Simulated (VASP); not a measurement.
Set up this calculation in VASP 6.6.1, as the native input.

```
Task                   : relaxation of the atoms
Functional             : LDA
Potentials or basis    : VASP PAW LDA potentials, release 64 (Ti_sv, O, Sr_sv)
Cutoff                 : 520 eV
k mesh                 : 9 × 9 × 1
Occupations            : gaussian, width 0.05 eV
Spin                   : no spin polarisation
Dipole correction      : yes
Further INCAR settings : ALGO = Normal; EDIFF = 1e-06; IBRION = 2; EDIFFG = -0.02; NSW = 90
```

The structure of Sr2Ti3O8 lies in POSCAR:

```
Sr2Ti3O8
1.0
    3.8601100000      0.0000000000      0.0000000000
    0.0000000000      3.8601100000      0.0000000000
    0.0000000000      0.0000000000     27.3476830600
Ti O Sr
3 8 2
Direct
    0.5000000000      0.5000000000      0.3588505700
    0.5000000000      0.5000000000      0.5000000000
    0.5000000000      0.5000000000      0.6411494300
    0.0000000000      0.5000000000      0.3588505700
    0.5000000000      0.0000000000      0.3588505700
    0.5000000000      0.5000000000      0.4294252800
    0.0000000000      0.5000000000      0.5000000000
    0.5000000000      0.0000000000      0.5000000000
    0.5000000000      0.5000000000      0.5705747200
    0.0000000000      0.5000000000      0.6411494300
    0.5000000000      0.0000000000      0.6411494300
    0.0000000000      0.0000000000      0.4294252800
    0.0000000000      0.0000000000      0.5705747200
```

The cell was built by a generator and needn't be a form met in nature.

These files were run (other wordings do the same):

INCAR

```
SYSTEM = Sr2Ti3O8
PREC = Accurate
ENCUT = 520
EDIFF = 1E-6
ISMEAR = 0
SIGMA = 0.05
LREAL = .False.
LASPH = .True.
NELM = 120
ALGO = Normal
ISIF = 2
LWAVE = .False.
LCHARG = .False.
LDIPOL = .True.
IDIPOL = 3
DIPOL = 0.5 0.5 0.500
IBRION = 2
NSW = 90
EDIFFG = -0.02
KPAR = 4
```

KPOINTS

```
regular mesh
0
Gamma
  9 9 1
  0 0 0
```

Potentials or basis: VASP PAW LDA potentials, release 64 (Ti_sv, O, Sr_sv).

The run is started by

```console
$ cat potpaw_LDA.64/Ti_sv/POTCAR potpaw_LDA.64/O/POTCAR potpaw_LDA.64/Sr_sv/POTCAR > POTCAR
$ mpirun -np 4 vasp_std > vasp.out
```

Results of the run:

```yaml
Energy_gained_by_relaxing: 21.3 meV/atom
Ionic_steps: 15
Largest_force_after_relaxing: 0.017 eV/Å
Band_gap_on_the_k_mesh: 1.19 eV, indirect (least direct gap 1.86 eV)
```

It took 28 min on 4 MPI ranks on Intel(R) Xeon(R) Platinum 8488C (Sapphire Rapids), on a shared host, peak memory 0.61 GiB a rank.
